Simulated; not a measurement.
Theory: DFT PBE, scalar-relativistic, plane waves, PAW. All cells share a 420 eV cutoff and Γ-centred k meshes spaced about 0.3 Å⁻¹ or finer (0.25 for metals, 2π included). No spin polarisation.

These are static total energies at zero pressure.

Two relaxed structures of Zr4BeNb3:

A.

```
Zr Be Nb
1.0
     3.41680    0.00000    0.00000
     0.00000    3.41680    0.00000
     0.00000    0.00000   13.19084
Zr Be Nb
4 1 3
Cartesian
  0.0000 0.0000 11.7234
  0.0000 0.0000 1.4674
  0.0000 0.0000 4.8406
  0.0000 0.0000 8.3503
  1.7084 1.7084 0.0000
  1.7084 1.7084 3.1513
  1.7084 1.7084 6.5954
  1.7084 1.7084 10.0396
```

B.

```
Zr Be Nb
1.0
    -3.38690    3.38690    3.38690
     3.38690   -3.38690    3.38690
     3.38690    3.38690   -3.38690
Zr Be Nb
4 1 3
Direct
  0.50000 0.50000 0.50000
  0.50000 0.00000 0.00000
  0.00000 0.50000 0.00000
  0.00000 0.00000 0.50000
  0.00000 0.00000 0.00000
  0.50000 0.50000 0.00000
  0.50000 0.00000 0.50000
  0.00000 0.50000 0.50000
```

**Question.** Which form is favoured at zero pressure, and by what margin per atom?

**Answer.** A is lower, by 58 meV/atom. A has space group P4/mmm (No. 123), 19.2 Å³/atom and no gap on its mesh; B has space group Im-3m (No. 229), 19.4 Å³/atom and no gap. Counting all near atoms (those within 1.25 times the shortest distance at each site; a plus sign parts nearer from farther groups; a slash parts the counts of unlike sites), A has Zr 8+6/9+5, Be 8+6, Nb 14/8+6 and B has Zr 8+6, Be 8+6, Nb 8+6. Even the lower one lies +0.09 eV/atom against the reference forms of the elements (uncorrected), so neither is stable at this level. In A, Zr on its first site is surrounded by 4 Be at 2.83 Å, 1 Zr at 2.93 Å, 4 Nb at 2.94 Å and 5 Zr at 3.37–3.42 Å; around Be lie 8 Zr at 2.83 Å, 2 Nb at 3.15 Å and 4 Be at 3.42 Å; Nb on a site of symmetry 4mm is surrounded by 8 Zr at 2.94–2.95 Å, 1 Be at 3.15 Å and 5 Nb at 3.42–3.44 Å; 2 more sites not described. In B, Zr has 2 Be at 2.93 Å, 6 Nb at 2.93 Å and 6 Zr at 3.39 Å; around Be lie 8 Zr at 2.93 Å and 6 Nb at 3.39 Å; Nb has 8 Zr at 2.93 Å, 2 Be at 3.39 Å and 4 Nb at 3.39 Å. Both come from trial cells of a structure search.

Trial moments fell under 0.15 μB along the way in P4/mmm and Im-3m; another start might hold them. A has imaginary phonons (to 116i cm⁻¹), so it is a saddle point at this level. A kick in its own cell came back all the same. Other cells relaxed within their symmetry can be saddle points.

Wall times, where recorded: PBE single point (2 runs, 8 atoms), 22 to 44 s each on one thread; PBE cell relaxation (2 runs, 8 atoms), 38 s to 2.7 min each on one thread; PBE phonon run, 23 min on 3 threads. They ran on Arm Neoverse V1. Launch command of the longest: `dft run input.yaml --threads 3 --pin off --max-ram 7680MiB --backend cpu --events-out ev --progress --plain --runs-dir out`. This isn't a like-for-like benchmark. The hosts were shared, so the times are rough. The program was a development build.
